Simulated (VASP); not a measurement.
Here is a VASP 6.6.1 calculation.

File INCAR:

```
PREC     = Accurate       # precision mode
ENCUT    = 520            # plane-wave cutoff, eV
EDIFF    = 1E-6           # SCF threshold, eV
ISMEAR   = 0              # smearing method
SIGMA    = 0.05           # smearing width, eV
LREAL    = False          # projectors in reciprocal space
LASPH    = True           # aspherical terms in the spheres
NELM     = 100            # most SCF steps
ALGO     = Fast           # electronic algorithm
ISIF     = 2              # what is computed and relaxed
LWAVE    = False          # write WAVECAR
LCHARG   = False          # write CHGCAR
LDIPOL   = True         
IDIPOL   = 3            
DIPOL    = 0.5 0.5 0.389
GGA      = PE             # functional
IVDW     = 12             # dispersion correction
NBANDS   = 35             # bands
```

Contents of KPOINTS:

```
regular mesh
0
Gamma
  9 9 1
```

The input POSCAR:

```
MoS2
1.0
    3.1540364383      0.0000000000      0.0000000000
   -1.5770182191      2.7314756800      0.0000000000
    0.0000000000      0.0000000000     23.7698264192
Mo S
2 4
Direct
    0.0000000000      0.0000000000      0.2552587679
    0.1666666667      0.3333333333      0.5234522792
    0.3333333333      0.6666666667      0.3212018916
    0.3333333333      0.6666666667      0.1893156442
    0.5000000000      1.0000000000      0.5893954029
    0.5000000000      1.0000000000      0.4575091554
```

Potentials or basis: VASP PAW PBE potentials, release 64 (Mo_sv, S).

Command:

```console
$ cat potpaw_PBE.64/Mo_sv/POTCAR potpaw_PBE.64/S/POTCAR > POTCAR
$ mpirun -np 1 vasp_std > vasp.out
```

(1) What does it give for the band gap on the k mesh?

(2) Predict the largest force.

(3) Predict the dispersion energy per atom.

Answers

(1) 1.44 eV, indirect (least direct gap 1.76 eV).

(2) 0.101 eV/Å.

(3) -0.365 eV.

The PBE+D3(BJ) single point behind this (6 atoms in its input) took 8.2 min of wall time on one MPI rank of AMD EPYC 7R43 (Zen 3). The host was shared with other jobs.
